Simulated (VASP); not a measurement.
# Sn: A machine-learned force field beside DFT: cell, elastic constants, vibrations

Sn, Fd-3m (no. 227), 8 atoms in the cell. PBE, machine-learned force field beside DFT: cell, elastic constants, modes; PAW potentials Sn (PBE set).

Atoms in the training cell: 64; Temperature the field is meant for (K): 300.

## Input

INCAR.step1:
```
SYSTEM = Sn
PREC = Accurate
ENCUT = 200
EDIFF = 1E-7
ISMEAR = 1
SIGMA = 0.25
ALGO = Normal
LREAL = .False.
LASPH = .True.
NELM = 80
NELMIN = 4
LWAVE = .False.
LCHARG = .False.
GGA = PE
KPAR = 8
IBRION = 2
ISIF = 3
NSW = 80
EDIFFG = -0.002
```

INCAR.step2, as INCAR.step1 but for:
```
- EDIFF = 1E-7
- IBRION = 2
- NSW = 80
- EDIFFG = -0.002
+ EDIFF = 1E-8
+ IBRION = 6
+ NFREE = 2
+ POTIM = 0.015
+ NSW = 1
```

INCAR.step3:
```
SYSTEM = Sn
ML_LMLFF = .True.
ML_MODE = run
LWAVE = .False.
LCHARG = .False.
IBRION = 2
ISIF = 3
NSW = 300
EDIFFG = -0.002
```

INCAR.step4:
```
SYSTEM = Sn
ML_LMLFF = .True.
ML_MODE = run
LWAVE = .False.
LCHARG = .False.
IBRION = 6
ISIF = 3
NFREE = 2
POTIM = 0.015
NSW = 1
```

KPOINTS.step1:
```
k-points
0
Gamma
  5 5 5
```

KPOINTS.step3:
```
k-points
0
Gamma
  1 1 1
```

POSCAR.step1:
```
Sn
1.0
    6.4666856000      0.0000000000      0.0000000000
    0.0000000000      6.4666856000      0.0000000000
    0.0000000000      0.0000000000      6.4666856000
Sn
8
Direct
    0.2500000000      0.2500000000      0.2500000000
    0.5000000000      0.0000000000      0.5000000000
    0.2500000000      0.7500000000      0.7500000000
    0.5000000000      0.5000000000      0.0000000000
    0.7500000000      0.2500000000      0.7500000000
    0.0000000000      0.0000000000      0.0000000000
    0.7500000000      0.7500000000      0.2500000000
    0.0000000000      0.5000000000      0.5000000000
```

Commands (each step's output is kept before the next begins):
```
cat potpaw_PBE.64/Sn/POTCAR > POTCAR
cp INCAR.step1 INCAR
cp KPOINTS.step1 KPOINTS
cp POSCAR.step1 POSCAR
mpirun -np 8 vasp_std > vasp.out
cp CONTCAR POSCAR
cp INCAR.step2 INCAR
mpirun -np 8 vasp_std > vasp.out
cp ../ML_FF.fit ML_FF
cp INCAR.step3 INCAR
cp KPOINTS.step3 KPOINTS
cp POSCAR.step1 POSCAR
mpirun -np 1 vasp_gam > vasp.out
cp CONTCAR POSCAR
cp INCAR.step4 INCAR
mpirun -np 1 vasp_gam > vasp.out
```

## Result

- Volume (Å³/atom), DFT: 36.831
- Volume (Å³/atom), force field: 36.908
- Bulk modulus (GPa), DFT: 36
- Bulk modulus (GPa), force field: 35
- Shear modulus (GPa), DFT: 19
- Shear modulus (GPa), force field: 14
- Volume error (%): 0.21
- Frequency error, modes paired by rank (cm⁻¹): 2.6

Elastic constants (GPa):

|  | DFT | Force field |
|---|---|---|
| C11 | 55.1 | 49.4 |
| C12 | 26.8 | 27.7 |
| C13 | 26.8 | 27.7 |
| C22 | 55.1 | 49.4 |
| C23 | 26.8 | 27.7 |
| C33 | 55.1 | 49.4 |
| C44 | 23.4 | 17.5 |
| C55 | 23.4 | 17.5 |
| C66 | 23.4 | 17.5 |

Modes of this cell (cm⁻¹):

| Mode | DFT | Force field |
|---|---|---|
| 1 | -0.0 | 0.0 |
| 2 | -0.0 | 0.0 |
| 3 | -0.0 | 0.0 |
| 4 | 37.2 | 38.0 |
| 5 | 37.2 | 38.0 |
| 6 | 37.2 | 38.0 |
| 7 | 37.2 | 38.0 |
| 8 | 37.2 | 38.0 |
| 9 | 37.2 | 38.0 |
| 10 | 141.4 | 136.4 |
| 11 | 141.4 | 136.4 |
| 12 | 141.4 | 136.4 |
| 13 | 141.4 | 136.4 |
| 14 | 141.4 | 136.4 |
| 15 | 141.4 | 136.4 |
| 16 | 166.9 | 166.2 |
| 17 | 166.9 | 166.2 |
| 18 | 166.9 | 166.2 |
| 19 | 166.9 | 166.2 |
| 20 | 166.9 | 166.2 |
| 21 | 166.9 | 166.2 |
| 22 | 172.2 | 170.6 |
| 23 | 172.2 | 170.6 |
| 24 | 172.2 | 170.6 |

ML_LOGFILE:
```
ML_LOGFILE 0.2.5

* MEMORY INFORMATION ********************

Estimated memory consumption for ML force field generation (MB):

Persistent allocations for force field  :      4.0
|
|-- CMAT for basis  :      0.1
|-- SINV for basis  :      0.2
|-- FMAT for basis  :      0.0
|-- DESC for basis  :      0.3
|-- DESC product matrix  :      0.1

Persistent allocations for ab initio data     :      0.1
|
|-- Ab initio data  :      0.0
|-- Ab initio data (new)  :      0.1

Temporary allocations for sparsification  :      0.0
|
|-- SVD matrices  :      0.0

Other temporary allocations  :      1.2
|
|-- Descriptors  :      0.0
|-- Regression  :      0.0
|-- Prediction  :      1.2

Total memory consumption  :      5.2

********************

* MACHINE LEARNING SETTINGS ********************

General settings
------------------------------------------------------------
Machine learning operation mode in strings (supertag)  :           run (I) ML_MODE
Machine learning operation mode  :             2     ML_ISTART
Machine learning force field type  :        kernel     ML_TYPE
Controls the verbosity of the output at each MD step when machine learning is used  :             0     ML_OUTPUT_MODE
[... 200 lines left out ...]

Program part                                         system clock (sec)       cpu time (sec)
---------------------------------------------------|--------------------|-------------------
Setup (file I/O, parameters,...)                   |              0.140 |              0.073
Descriptor and design matrix                       |              0.000 |              0.000
Sparsification of configurations                   |              0.001 |              0.001
Regression                                         |              0.000 |              0.000
Prediction                                         |              0.016 |              0.014
---------------------------------------------------|--------------------|-------------------
TOTAL                                              |              0.157 |              0.088

********************
```

ML_LOGFILE.step3:
```
ML_LOGFILE 0.2.5

* MEMORY INFORMATION ********************

Estimated memory consumption for ML force field generation (MB):

Persistent allocations for force field  :      4.0
|
|-- CMAT for basis  :      0.1
|-- SINV for basis  :      0.2
|-- FMAT for basis  :      0.0
|-- DESC for basis  :      0.3
|-- DESC product matrix  :      0.1

Persistent allocations for ab initio data     :      0.1
|
|-- Ab initio data  :      0.0
|-- Ab initio data (new)  :      0.1

Temporary allocations for sparsification  :      0.0
|
|-- SVD matrices  :      0.0

Other temporary allocations  :      1.2
|
|-- Descriptors  :      0.0
|-- Regression  :      0.0
|-- Prediction  :      1.2

Total memory consumption  :      5.3

********************

* MACHINE LEARNING SETTINGS ********************

General settings
------------------------------------------------------------
Machine learning operation mode in strings (supertag)  :           run (I) ML_MODE
Machine learning operation mode  :             2     ML_ISTART
Machine learning force field type  :        kernel     ML_TYPE
Controls the verbosity of the output at each MD step when machine learning is used  :             0     ML_OUTPUT_MODE
[... 198 lines left out ...]

Program part                                         system clock (sec)       cpu time (sec)
---------------------------------------------------|--------------------|-------------------
Setup (file I/O, parameters,...)                   |              0.137 |              0.069
Descriptor and design matrix                       |              0.000 |              0.000
Sparsification of configurations                   |              0.002 |              0.002
Regression                                         |              0.000 |              0.000
Prediction                                         |              0.006 |              0.006
---------------------------------------------------|--------------------|-------------------
TOTAL                                              |              0.145 |              0.077

********************
```

VASP 6.6.1 took 202 s on 8 cores (AMD EPYC 7R13 (Zen 3)), a shared host.
